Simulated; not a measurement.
A crystal relaxed with r2SCAN in a PAW code has space group R3m:H (No. 160) and a = 3.803 Å, c = 37.398 Å.

| atom | site | x | y | z |
| --- | --- | --- | --- | --- |
| N | 3a | 0.0000 | 0.0000 | 0.0013 |
| As | 3a | 0.0000 | 0.0000 | 0.2569 |
| As | 3a | 0.3333 | 0.6667 | 0.1671 |
| As | 3a | 0.6667 | 0.3333 | 0.0771 |
| Xx | 3a | 0.0000 | 0.0000 | 0.3217 |
| Xx | 3a | 0.3333 | 0.6667 | 0.2322 |
| Xx | 3a | 0.6667 | 0.3333 | 0.1422 |
| Xx | 3a | 0.0000 | 0.0000 | 0.0515 |

With r2SCAN the gap is 0.09 eV and direct, at Γ. With HSE06 the gap is 0.37 eV and direct, at Γ. PBE gives no gap: the lowest nominally empty band dips 0.01 eV below the top of the last filled one (its bottom at Γ–T (0.30 of the way from Γ), the top at Γ), so the cell is a metal or semimetal at this level. Meshes: r2SCAN 8×8×8, HSE06 4×4×4, PBE 8×8×8.

Task: Which element is Xx?
A. B
B. In
C. Al
D. Ga

Result: C. Xx is Al: an ordered 8-atom cell of Al₄As₃N on the zincblende lattice (R3m). Around N lie 4 Al at 1.88–2.25 Å; around As lie 4 Al at 2.38–2.42 Å; around As lie 4 Al at 2.38–2.44 Å; around As lie 4 Al at 2.40–2.44 Å; around Al lie 3 N at 2.25 Å and 1 As at 2.42 Å; around Al lie 4 As at 2.38–2.44 Å; around Al lie 1 N at 1.88 Å and 3 As at 2.40 Å.

Note: simulated data, non-magnetic, for a generated structure that need not be the stable one.

Spin-orbit coupling is left out.

Wall-clock times with 8 atoms in the input: PBE band structure, 21 s; r2SCAN single point, 27 s; PBE relaxation, 1.7 min; r2SCAN relaxation, 2.4 min; HSE06 single point, 3.1 min. They ran on 4 threads of Arm Neoverse V2. Each time covers all that its run computed. The hosts were shared, and the program was a development build.
